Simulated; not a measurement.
# RuN: the change of energy less free atoms and pressure with volume scale

Results calculated with an electronic-structure code, not measured. Periodic Kohn-Sham DFT of a crystal at fixed atoms, scaled to volume_scale times the given cell; pressure positive in compression, energy less spherical unpolarised free atoms, largest_vzz the field gradient of largest size among the nuclei.

The cell before it is scaled or strained (space group Fm-3m, No. 225):
```
cell vectors (Å)
   0.0000     2.1526     2.1526
   2.1526     0.0000     2.1526
   2.1526     2.1526     0.0000
atoms (fractions of the cell vectors)
Ru  0.00000  0.00000  0.00000
N   0.50000  0.50000  0.50000
```

Settings of every row: method all-electron LAPW; functional PBE; relativity scalar; k mesh 14x14x14; filling fermi-dirac; smearing width 0.08 eV; basis error target 0.5 meV/atom; nucleus gaussian.

Atom start moment: 0 on all atoms.

Limits: the cell comes from a prototype or a list of computed structures and needn't be the stable phase.

| row | volume scale | V (Å³/atom) | energy less free atoms (eV/atom) | pressure (GPa) |
| --- | --- | --- | --- | --- |
| 1 | 0.95 | 9.476 | -7.8834 | 17.351 |
| 2 | 0.975 | 9.725 | -7.903 | 8.021 |
| 3 | 1 | 9.975 | ? | ? |
| 4 | 1.025 | 10.224 | -7.9033 | -7.08 |
| 5 | 1.05 | 10.473 | -7.8875 | -13.152 |

Question: what energy less free atoms and pressure should row 3 give?

Worked fit of energy less free atoms. Take u = (V_r/V)^(2/3) − 1 with V_r = 9.9745 Å³ an atom, which is twice the finite (Eulerian) strain; such expansions in the strain, on which the Birch-Murnaghan equation of state is built, carry the rest volume and the bulk modulus. The shown rows have u = 0.03477, 0.01703, -0.01634, -0.03199. Least squares give energy less free atoms = −7.90904 + 0.001 × u + 21.14 × u² eV/atom; a straight line predicts inner rows, each left out in turn, worse (root mean square 0.014 against 0.00028 eV/atom). The rows lie off it by 0.0000, -0.0001, 0.0001, -0.0001. Its lowest point lies at u = -0.0000, or V = 9.975 Å³ an atom, and the curvature there gives the bulk modulus at fixed shape and fractions, B = (4/9)(1 + u)² E″(u)/V = 302 GPa. The withheld row has u = -3e-05, so the fit gives −7.90904 + 0.001 × (-3e-05) + 21.14 × (-3e-05)² = -7.9090 eV/atom.

The calculation gave -7.909 eV/atom. The fit meets it to the printed digit.

Worked fit of pressure. Take u = (V_r/V)^(2/3) − 1 with V_r = 9.9745 Å³ an atom, which is twice the finite (Eulerian) strain; such expansions in the strain, on which the Birch-Murnaghan equation of state is built, carry the rest volume and the bulk modulus. The shown rows have u = 0.03477, 0.01703, -0.01634, -0.03199. Least squares give pressure = −0.0714 + 452.766 × u + 1381.86 × u² GPa; a straight line predicts inner rows, each left out in turn, worse (root mean square 0.89 against 0.05 GPa). The rows lie off it by 0.009, -0.019, 0.021, -0.011 (root mean square 0.016 GPa). The pressure vanishes at u = 0.0002, or V = 9.972 Å³ an atom, and there the bulk modulus at fixed shape and fractions is B = −V dP/dV = (2/3)(1 + u) dP/du = 302 GPa. The withheld row has u = -3e-05, so the fit gives −0.0714 + 452.766 × (-3e-05) + 1381.86 × (-3e-05)² = -0.085 GPa.

The calculation gave -0.068 GPa. The fit lies 0.017 GPa (25 % of the value, 0.056 % of the column's range) below it; its largest miss of a shown row is 0.021 GPa.

Run times: 5 timed runs behind this (inputs of 2 atoms) took 16 to 21 s of wall time each (median 16 s), on one thread (processor not recorded). The program was a development build.
